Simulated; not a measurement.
## A Mg vacancy in rocksalt MgO, 63 atoms, charge −1

All numbers come from an electronic-structure code (PAW, plane waves, no spin–orbit coupling) at the single k point (¼, ¼, ¼) without its symmetry partners. The atoms were relaxed with PBEsol in a fixed cell; other functionals are single points on those atoms unless said otherwise. The valence top and gap of the host come from its small cell on a dense mesh, with the band extrema sought between the mesh points, lined up by the mean potential, PBEsol gap 4.62 eV, r²SCAN gap 5.61 eV. The charge correction uses an assumed dielectric constant of 9.8.

Relaxed structure:

```
CELL_PARAMETERS angstrom
8.42881 0.00000 0.00000
0.00000 8.42881 0.00000
0.00000 0.00000 8.42881
ATOMIC_POSITIONS crystal
O 0.24931 0.00009 0.99962
O 0.24817 0.99996 0.49960
O 0.24823 0.50008 0.99942
O 0.23632 0.50004 0.49956
O 0.75069 0.00013 0.99965
O 0.75182 0.00029 0.49966
O 0.75180 0.50013 0.99981
O 0.76370 0.50018 0.49970
O 0.99997 0.24941 0.99961
O 0.99985 0.24826 0.49960
O 0.00000 0.75082 0.99964
O 0.00019 0.75195 0.49966
O 0.49997 0.24831 0.99943
O 0.49990 0.23643 0.49957
O 0.50004 0.75190 0.99979
O 0.50005 0.76377 0.49968
O 0.99998 0.00009 0.24892
O 0.00001 0.00012 0.75033
O 0.99985 0.50008 0.24775
O 0.00022 0.50014 0.75148
O 0.49996 0.99996 0.24780
O 0.50003 0.00029 0.75147
O 0.49991 0.50004 0.23595
O 0.50006 0.50017 0.76323
O 0.25011 0.25022 0.24970
O 0.25006 0.25016 0.74941
O 0.25008 0.74987 0.24968
O 0.25027 0.75006 0.74957
O 0.74972 0.25018 0.24970
O 0.74994 0.25036 0.74956
O 0.74990 0.75004 0.24988
O 0.74989 0.75000 0.74954
Mg 0.99999 0.00012 0.99962
Mg 0.00002 0.00011 0.49964
Mg 0.00000 0.50010 0.99963
Mg 0.00000 0.50009 0.49961
Mg 0.49999 0.00010 0.99963
Mg 0.49998 0.00009 0.49963
Mg 0.50003 0.50013 0.99961
Mg 0.25111 0.25122 0.99936
Mg 0.25592 0.25610 0.49986
Mg 0.25116 0.74895 0.99963
Mg 0.25625 0.74386 0.49964
Mg 0.74883 0.25128 0.99963
Mg 0.74376 0.25635 0.49964
Mg 0.74888 0.74899 0.99989
Mg 0.74398 0.74408 0.49946
Mg 0.25111 0.99987 0.25076
Mg 0.25116 0.00012 0.74846
Mg 0.25597 0.50029 0.25563
Mg 0.25625 0.50008 0.74334
Mg 0.74882 0.00010 0.25080
Mg 0.74887 0.00036 0.74850
Mg 0.74373 0.50010 0.25592
Mg 0.74404 0.49992 0.74361
Mg 0.99976 0.25125 0.25077
Mg 0.00001 0.25128 0.74844
Mg 0.00000 0.74894 0.25079
Mg 0.00025 0.74897 0.74850
Mg 0.50016 0.25610 0.25566
Mg 0.49997 0.25637 0.74331
Mg 0.49998 0.74386 0.25593
Mg 0.49980 0.74411 0.74359
```

Chemical potentials μ are those of reference phases of the elements at zero temperature by the same functional (the usual solids, diamond for C, grey Sn, and the molecules H2, N2, O2, F2, Cl2, Br2 and S8).

```
functional  E(defect) − E(host) − Σ nμ + q·E_VBM (eV)  monopole (eV)  alignment (eV)  formation energy at E_F = VBM (eV)  moment (μB)            wall time, shared host
    PBEsol                                       8.21           0.25            0.19                                8.65          1.0  14 s on NVIDIA H100 (relaxation)
    r²SCAN                                       8.94           0.25            0.19                                9.38          1.0               12 s on NVIDIA H100
```

(1) How does the monopole term follow by hand for this cubic cell?

r²SCAN one-electron levels near the gap (the ten most localised at most), from the host's valence top, not corrected for the charge's images:

```csv
level (eV),spin,filling,atoms sharing it,element of the atom with most weight
-0.22,up,1.00,27.4,spread
-0.22,up,1.00,27.7,spread
-0.19,down,1.00,12.2,O
-0.19,down,1.00,12.2,O
-0.04,down,0.51,15.6,O
-0.04,down,0.49,15.6,O
```

The charge may sit partly in a band of the host, at the cell's one k point and not at the band edge; then the formation energy is too high and the charge correction doesn't apply as it stands.

PBEsol tends to spread a hole over several anions where a hybrid would trap it on one, and single points on PBEsol atoms lack that distortion.

All elements are taken at their own reference at once; growth conditions shift these energies, within the limits that competing phases set.

One k point and a cell of this size can leave errors of several tenths of an eV in such numbers.

Results:

(1) q²·α·e²/(4πε₀)/(2εL) with the Madelung constant α = 2.837 and e²/4πε₀ = 14.40 eV·Å: 1 × 2.837 × 14.40 / (2 × 9.8 × 8.429) = 0.25 eV.
